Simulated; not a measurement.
Theory: DFT PBE, scalar-relativistic, plane waves, PAW. Settings: cutoff 420 eV, Γ-centred meshes spaced at most about 0.3 Å⁻¹, and about 0.25 Å⁻¹ or finer for metals (2π included), Gaussian smearing. No spin polarisation.

These are static total energies at zero pressure.

Compare these two cells of YBe, each relaxed at this level.

A.

```
CELL_PARAMETERS angstrom
0.00000 2.84421 2.84421
2.84421 0.00000 2.84421
2.84421 2.84421 0.00000
ATOMIC_POSITIONS crystal
Y 0.00000 0.00000 0.00000
Be 0.50000 0.50000 0.50000
```

B.

```
CELL_PARAMETERS angstrom
3.41861 0.00000 0.00000
0.00000 3.41861 0.00000
0.00000 0.00000 3.41861
ATOMIC_POSITIONS crystal
Y 0.50000 0.50000 0.50000
Be 0.00000 0.00000 0.00000
```

Question: Which would you expect to be lower, and how large is the difference?

Answer: B is lower, by 0.37 eV/atom. A has the rock salt type, space group Fm-3m (No. 225), 23.0 Å³/atom and no gap on its mesh; B has the caesium chloride type, space group Pm-3m (No. 221), 20.0 Å³/atom and no gap. Counting all near atoms (those within 1.25 times the shortest distance at each site; a plus sign parts nearer from farther groups), A has Y 6, Be 6 and B has Y 8+6, Be 8+6. The denser one is the lower, and pressure would at first widen the difference. Even the lower one lies +0.09 eV/atom against the reference forms of the elements (uncorrected), so neither is stable at this level. In A, around Y lie 6 Be at 2.84 Å and 12 Y at 4.02 Å; Be is surrounded by 6 Y at 2.84 Å. In B, around Y lie 8 Be at 2.96 Å and 6 Y at 3.42 Å; around Be lie 8 Y at 2.96 Å and 6 Be at 3.42 Å. Both come from invented guesses.

Cells relaxed within their symmetry can be saddle points.
